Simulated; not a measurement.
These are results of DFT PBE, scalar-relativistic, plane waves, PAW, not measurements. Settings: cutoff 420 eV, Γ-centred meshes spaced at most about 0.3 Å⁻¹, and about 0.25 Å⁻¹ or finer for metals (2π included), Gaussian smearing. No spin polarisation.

Temperature and zero-point effects are left out.

**Question.** Which of these relaxed structures of P₃C is the lowest in energy?
1.

Space group Im-3m (No. 229). a = 4.570 Å, b = 4.570 Å, c = 4.570 Å, α = 90.00°, β = 90.00°, γ = 90.00°
| atom | site | symmetry | x | y | z |
| --- | --- | --- | --- | --- | --- |
| P | 6b | 4/mm.m | 0.5000 | 0.0000 | 0.0000 |
| C | 2a | m-3m | 0.0000 | 0.0000 | 0.0000 |

2.

Space group P6_3/mmc (No. 194). a = 8.292 Å, b = 8.292 Å, c = 3.481 Å, α = 90.00°, β = 90.00°, γ = 120.00°
```
atom  site  symmetry       x       y       z
   P    6h       mm2  0.2463  0.4927  0.2500
   C    2d      -6m2  0.3333  0.6667  0.7500
```

3.

Space group P-6m2 (No. 187). a = 2.820 Å, b = 2.820 Å, c = 7.060 Å, α = 90.00°, β = 90.00°, γ = 120.00°
| atom | site | symmetry | x | y | z |
| --- | --- | --- | --- | --- | --- |
| P | 1b | -6m2 | 0.0000 | 0.0000 | 0.5000 |
| P | 2i | 3m. | 0.6667 | 0.3333 | 0.1811 |
| C | 1a | -6m2 | 0.0000 | 0.0000 | 0.0000 |

4.

Space group Cmmm (No. 65). a = 2.698 Å, b = 5.965 Å, c = 7.091 Å, α = 90.00°, β = 90.00°, γ = 90.00°
| atom | site | symmetry | x | y | z |
| --- | --- | --- | --- | --- | --- |
| P | 4l | mm2 | 0.5000 | 0.0000 | 0.8172 |
| P | 2d | mmm | 0.0000 | 0.0000 | 0.5000 |
| C | 2a | mmm | 0.0000 | 0.0000 | 0.0000 |

**Answer.** 1. The next of these, cell 4, lies 172 meV/atom higher. Counting P atoms around C (those within 1.25 times the shortest such distance or 1.15 times the sum of covalent radii; the shortest distance is added where it exceeds 1.18 times the sum of covalent radii): cell 1 has C 6 from 2.3 Å; cell 4 has C 4; cell 3 has C 6; cell 2 has C 6. Cell 1 holds P–P bonds in all directions (shortest 2.28 Å); cell 2 holds P–P units of three or more atoms (shortest 2.16 Å) (bonds between like non-metal atoms; other contacts aren't counted). All come from invented guesses. Even the lowest of the cells shown lies +0.90 eV/atom against the elements.

The k mesh leaves some 4 meV/atom of noise in the energy of each metallic cell. No dispersion correction is applied, so the spacing and binding between layers, chains or molecules are poorly described (Cmmm, P-6m2, P6_3/mmc), and this can change margins and order among such cells. In Im-3m, Cmmm, P-6m2 an odd number of electrons in the primitive cell allows no gap without spin; a larger cell or a magnetic state could open one. Cells relaxed within their symmetry can be saddle points. Some structure types and database cells were kept out of the candidates from the start, so a known form may be missing.
